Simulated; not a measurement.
Free-standing sheet of InSb (a trial structure of the honeycomb type), relaxed with PBE+D3(BJ):

```
CELL_PARAMETERS angstrom
4.64494 0.00000 0.00000
-2.32247 4.02263 0.00000
0.00000 0.00000 28.00000
ATOMIC_POSITIONS crystal
In 0.33333 0.66667 0.51383
Sb 0.66667 0.33333 0.48617
```

Method: DFT PBE+D3(BJ), scalar-relativistic, plane waves, PAW. Plane waves to 420 eV, a k mesh through Γ of 9×9×1 on the computed 2-atom cell and Gaussian smearing (0.02 eV); no spin polarisation. No periodic images along c.

- Band gap on the sampled k points: 0.76 eV
- Least direct gap: 0.76 eV (the gap is direct)
- Ionisation potential from the Kohn-Sham band edge: 4.42 eV (top face), 5.12 eV (bottom face)
- Electron affinity from the Kohn-Sham band edge: 3.65 eV (top face), 4.36 eV (bottom face)

Problem. What does PBE+D3(BJ) with spin-orbit coupling give at the same atoms (9×9×1 mesh, 420 eV)?

Solution. Band gap on the sampled k points 0.54 eV; least direct gap 0.54 eV (the gap is direct); ionisation potential from the Kohn-Sham band edge 4.19 eV (top face), 4.88 eV (bottom face); electron affinity from the Kohn-Sham band edge 3.65 eV (top face), 4.34 eV (bottom face).

Gaps are read on the k points sampled, so a band crossing between them can be missed.

Wall-clock times with 2 atoms in the input: PBE+D3(BJ) cell relaxation, 39 s on one thread of Arm Neoverse V1; PBE+D3(BJ) single point with spin-orbit coupling, 3.8 min on one thread (processor not recorded). This isn't a like-for-like benchmark. Some hosts were shared, so the times are rough. The program was a development build.
